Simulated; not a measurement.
Level of theory: DFT PBE, scalar-relativistic, plane waves, PAW. Each cell gets a short relaxation within its symmetry: 420 eV, a coarse mesh through Γ, smearing of 0.2 eV, at most 16 steps to 0.08 eV/Å and 0.8 GPa. No spin polarisation. Energies are free energies per atom, good to about 0.1 eV/atom between metallic cells, end volumes are rough, and groups of ends are read at 0.1 Å.

Two trial cells of Sn₆Ge, not yet relaxed:

A.

```
Sn Ge
1.0
     6.63064    0.00000    0.00000
    -3.31532    5.74231    0.00000
     0.00000    0.00000    5.52284
Sn Ge
6 1
Direct
  0.21960 0.78040 0.00000
  0.21960 0.43921 0.00000
  0.56079 0.78040 0.00000
  0.78040 0.21960 0.00000
  0.78040 0.56079 0.00000
  0.43921 0.21960 0.00000
  0.00000 0.00000 0.00000
```

B.

```
Sn Ge
1.0
     6.43087    0.00000    0.00000
     0.00000    6.43087    0.00000
     0.00000    0.00000    5.31124
Sn Ge
6 1
Direct
  0.76669 0.76669 0.50000
  0.23331 0.23331 0.50000
  0.23331 0.76669 0.50000
  0.76669 0.23331 0.50000
  0.50000 0.50000 0.00000
  0.00000 0.00000 0.50000
  0.50000 0.50000 0.50000
```

Problem. Does the order of the two change on relaxation?

Solution. As given, B is lower by 0.49 eV/atom. Relaxed, A is lower by 0.57 eV/atom, so the order turns round. A goes from P6/mmm at 30.0 Å³/atom to P6/mmm at 28.1 Å³/atom and gains 3.48 eV/atom. B goes from P4/mmm at 31.4 Å³/atom to P4/mmm at 52.6 Å³/atom and gains 2.42 eV/atom. The closest pair in A goes from Sn–Sn at 2.26 Å to Sn–Ge and Sn–Sn at 3.03 Å. The closest pair in B goes from Sn–Sn at 2.12 Å to Sn–Ge at 2.71 Å. At the end: counting Sn atoms around Ge (those within 1.25 times the shortest such distance or 1.15 times the sum of covalent radii, 1.27 where that leaves under three), A and B both have Ge 6. The lowest end among all the guesses of this search lies 0.20 eV/atom under the better of the two.

Of two of the runs behind this (PBE cell relaxation; inputs of 7 atoms), the shorter took 79 s of wall time and the longer 1.8 min, on one thread of Arm Neoverse V2. Launch command: `dft run input.yaml --threads 1 --pin off --max-ram 2560MiB --backend cpu --events-out ev --progress --plain --runs-dir out`. The hosts were shared, so the times are rough. The program was a development build.
